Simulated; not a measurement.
# Piezoelectric tensor of GaO

Level of theory: DFT PBEsol, scalar-relativistic, plane waves, PAW. Plane waves to 420 eV; Γ-centred k mesh 12×12×12; fixed occupations. No spin polarisation.

Relaxed structure:
```xyz
4
Lattice="1.5298 0.8832 6.7078 -1.5298 0.8832 6.7078 0.0000 -1.7665 6.7078" Properties=species:S:1:pos:R:3 pbc="T T T"
Ga    0.0000    0.0000    1.2388
Ga    0.0000    0.0000   18.8884
O     0.0000    0.0000   15.3875
O     0.0000    0.0000   11.4533
```

The cell was built by swapping an element in a database structure (itself possibly hypothetical) and relaxing; it need not be the stable form of this composition. The crystal is built of layers and no dispersion correction was added, so the binding between them is poorly described, and with it their spacing and whatever depends on it.

Q: Give the clamped-ion proper piezoelectric stress tensor e_iJ (C/m², Voigt columns xx yy zz yz xz xy).

A:
```
x    0.00  0.00  0.00  0.00 -0.01 -0.89
y   -0.89  0.89  0.00 -0.01  0.00  0.00
z   -0.02 -0.02  0.04  0.00  0.00  0.00
```
Signs follow the orientation of the cell as given.

Cost: 1 run of about 5.6 core-minutes, on Oxide Virtual Turin-like Processor (Zen 5) (shared hosts).